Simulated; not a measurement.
# Co2Si6Ni: stable or not

The structure comes from a generated guess, relaxed at this level; another structure or a mixture of phases may lie lower.

All numbers below come from an electronic-structure code, DFT PBE, scalar-relativistic, plane waves, PAW. The final run on the 9-atom cell used 420 eV, a Γ-centred 14×14×14 mesh, 0.10 eV smearing and no spin polarisation.

```
Co Si Ni
1.0
    -1.89927    1.89927    8.06968
     1.89927   -1.89927    8.06968
     1.89927    1.89927   -8.06968
Co Si Ni
2 6 1
Direct
  0.83411 0.83411 0.00000
  0.16589 0.16589 0.00000
  0.91462 0.41462 0.50000
  0.58538 0.08538 0.50000
  0.25000 0.75000 0.50000
  0.08538 0.58538 0.50000
  0.75000 0.25000 0.50000
  0.41462 0.91462 0.50000
  0.50000 0.50000 0.00000
```

Formation energies are uncorrected and refer to the elements' standard structures at the same level.

Q: These tests were run: energy against the elements; random kick, then relaxation without symmetry; phonons at Γ. What do they show?

A:

| test | result |
| --- | --- |
| energy against the elements | −0.46 eV/atom |
| random kick, then relaxation without symmetry | returns |
| phonons at Γ | lowest optical mode 144 cm⁻¹ |

It fails none of these tests. Whether a mixture of other phases lies lower isn't tested here. Phonons away from Γ weren't computed.

Trial moments died out on the coarse mesh, so the last step has no spin; another magnetic start might hold. The kick test ran on a coarse mesh. The run for the phonons used a 14×14×14 k mesh and Fermi–Dirac smearing of 0.15 eV.

Wall time of the runs, where recorded: PBE single point (9 atoms), 18 s; PBE cell relaxation (2 runs, 9 atoms), 47 s to 1.9 min each; PBE phonon run, 62 min. They ran on 4 threads of Intel Xeon at 2.7 GHz. Launch command: `dft run input.yaml --threads 4 --pin off --max-ram 8192MiB --backend cpu --events-out ev --progress --plain --runs-dir out`. This isn't a like-for-like benchmark. The hosts were shared, so the times are rough. The program was a development build.
